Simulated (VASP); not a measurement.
# Settings for InP: change of the density on joining parts

InP, F-43m (no. 216), 2 atoms in the cell. PBE, change of the density when parts are joined; PAW potentials In_d, P (PBE set). VASP 6.6.1.

Wanted: electrons moved within 0.01 per cell; change half way within 0.002 e/Å³.

Parts: the In atoms and the rest.

The series start from Cutoff ENCUT (eV): 500; k mesh: 6 × 6 × 6; PREC: Accurate. Each series keeps the choices made before it, and each single choice may use up half of a tolerance. Times cover all steps of a run.

## Cutoff ENCUT (eV)

| Cutoff ENCUT (eV) | Electrons moved (per cell) | Change half way, largest deviation (e/Å³) |
|---|---|---|
| 300 | 0.604 | 0.0008 |
| 400 | 0.604 | 0.0002 |
| 500 | 0.604 | 0.0000 |
| 700 (reference) | 0.604 | 0.0000 |

Chosen: 300, the loosest value from which every tighter one stays within half of the tolerance.

## k mesh

| k mesh | Electrons moved (per cell) | Change half way, largest deviation (e/Å³) |
|---|---|---|
| 3 × 3 × 3 | 0.701 | 0.0096 |
| 5 × 5 × 5 | 0.611 | 0.0008 |
| 6 × 6 × 6 | 0.604 | 0.0004 |
| 8 × 8 × 8 | 0.602 | 0.0001 |
| 11 × 11 × 11 (reference) | 0.601 | 0.0000 |

Chosen: 6 × 6 × 6.

## PREC

| PREC | Electrons moved (per cell) | Change half way, largest deviation (e/Å³) |
|---|---|---|
| Accurate | 0.604 | 0.0000 |
| Normal | 0.604 | 0.0000 |
| Single | 0.604 | 0.0000 |

Chosen: Accurate.

## All choices together

| Input | Electrons moved (per cell) | Change half way, largest deviation (e/Å³) | Time (s) |
|---|---|---|---|
| program defaults but ENCUT = 400, k points 0.5 per Å apart (naive) | 0.625 | 0.0021 | 4.8 |
| chosen settings | 0.604 | 0.0003 | 8.6 |
| reference settings throughout | 0.601 | 0.0000 | 48 |

The tolerance is met.

Values of the reference run: Change half way: 0.115, 0.01126, -0.01462 e/Å³.

## The input

INCAR.step1:
```
ALGO = Normal ; EDIFF = 1E-6
ENCUT = 300 ; GGA = PE
ISMEAR = 0 ; KPAR = 2
LASPH = True ; LCHARG = True
LREAL = False ; LWAVE = False
NBANDS = 16 ; NELM = 120
PREC = Accurate ; SIGMA = 0.02
```

INCAR.step2, as INCAR.step1 but for:
```
- NBANDS = 16
- SIGMA = 0.02
+ SIGMA = 0.05
```

KPOINTS:
```
Automatic mesh
0
Gamma
  6 6 6
  0 0 0
```

POSCAR.step1:
```
InP
1.0
    0.0000000000      2.9305000000      2.9305000000
    2.9305000000      0.0000000000      2.9305000000
    2.9305000000      2.9305000000      0.0000000000
In P
1 1
Direct
    0.0000000000      0.0000000000      0.0000000000
    0.7500000000      0.7500000000      0.7500000000
```

POSCAR.step2:
```
In
1.0
    0.0000000000      2.9305000000      2.9305000000
    2.9305000000      0.0000000000      2.9305000000
    2.9305000000      2.9305000000      0.0000000000
In
1
Direct
    0.0000000000      0.0000000000      0.0000000000
```

POSCAR.step3:
```
P
1.0
    0.0000000000      2.9305000000      2.9305000000
    2.9305000000      0.0000000000      2.9305000000
    2.9305000000      2.9305000000      0.0000000000
P
1
Direct
    0.7500000000      0.7500000000      0.7500000000
```

Commands (each step's output is kept before the next begins):
```
cat potpaw_PBE.64/In_d/POTCAR potpaw_PBE.64/P/POTCAR > POTCAR
cp INCAR.step1 INCAR
cp POSCAR.step1 POSCAR
mpirun -np 2 vasp_std > vasp.out
cat potpaw_PBE.64/In_d/POTCAR > POTCAR
rm WAVECAR CHGCAR CHG
cp INCAR.step2 INCAR
cp POSCAR.step2 POSCAR
mpirun -np 2 vasp_std > vasp.out
cat potpaw_PBE.64/P/POTCAR > POTCAR
rm WAVECAR CHGCAR CHG
cp POSCAR.step3 POSCAR
mpirun -np 2 vasp_std > vasp.out
```

Limits: the parts are computed at the places that they have in the crystal, without relaxing.

The chosen input took VASP 6.6.1 8.6 s on 2 cores (Intel Xeon Platinum 8488C (Sapphire Rapids)), a shared host.

## An input that fails: ENCUT = 300 for the parts alone (steps 2 and 3), whose density grids then differ from the whole's

It ends without the result that was asked for.

Changes against the starting input:
```
(steps 2 and 3)
- ENCUT = 500
+ ENCUT = 300
```
